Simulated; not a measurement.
Method: DFT PBE, scalar-relativistic, plane waves, PAW. Settings: cutoff 420 eV, Γ-centred meshes spaced at most about 0.3 Å⁻¹, and about 0.25 Å⁻¹ or finer for metals (2π included), Gaussian smearing. Spin is collinear.

Temperature and zero-point effects are left out.

Compare these two cells of ZrTiS3, each relaxed at this level.

A. (parallel moments up to 1.0 μB)

```cif
data_structure
_symmetry_space_group_name_H-M 'Pm-3m'
_symmetry_Int_Tables_number 221
_cell_length_a 4.6234
_cell_length_b 4.6234
_cell_length_c 4.6234
_cell_angle_alpha 90.000
_cell_angle_beta 90.000
_cell_angle_gamma 90.000
_cell_volume 98.83
loop_
_atom_site_label
_atom_site_type_symbol
_atom_site_symmetry_multiplicity
_atom_site_Wyckoff_symbol
_atom_site_fract_x
_atom_site_fract_y
_atom_site_fract_z
_atom_site_occupancy
Ti1 Ti 1 b 0.50000 0.50000 0.50000 1
Zr1 Zr 1 a 0.00000 0.00000 0.00000 1
S1 S 3 c 0.00000 0.50000 0.50000 1
```

B. (parallel moments up to 0.8 μB)

```cif
data_structure
_symmetry_space_group_name_H-M 'P4mm'
_symmetry_Int_Tables_number 99
_cell_length_a 4.2945
_cell_length_b 4.2945
_cell_length_c 6.0260
_cell_angle_alpha 90.000
_cell_angle_beta 90.000
_cell_angle_gamma 90.000
_cell_volume 111.14
loop_
_atom_site_label
_atom_site_type_symbol
_atom_site_symmetry_multiplicity
_atom_site_Wyckoff_symbol
_atom_site_fract_x
_atom_site_fract_y
_atom_site_fract_z
_atom_site_occupancy
Zr1 Zr 1 b 0.50000 0.50000 0.59536 1
Ti1 Ti 1 a 0.00000 0.00000 0.01933 1
S1 S 2 c 0.50000 0.00000 0.83621 1
S2 S 1 a 0.00000 0.00000 0.40289 1
```

Question: Which is lower in energy, and by how much?

Answer: B is lower, by 0.34 eV/atom. A has the cubic perovskite type, space group Pm-3m (No. 221), 19.8 Å³/atom and no gap on its mesh; B has space group P4mm (No. 99), 22.2 Å³/atom and no gap. Counting S atoms around Ti and Zr (those within 1.25 times the shortest such distance or 1.15 times the sum of covalent radii), A has Zr 12, Ti 6 and B has Zr 4, Ti 5. The lower one is the more open, so pressure narrows the difference. Both come from invented guesses. The lowest form computed isn't among them: it has space group Ama2 (No. 40), 18.0 Å³/atom and lies 0.32 eV/atom below the best shown.

Another magnetic order may lie lower. Cells relaxed within their symmetry can be saddle points. Some candidate types were left out of the draw beforehand, so a known form may be missing.
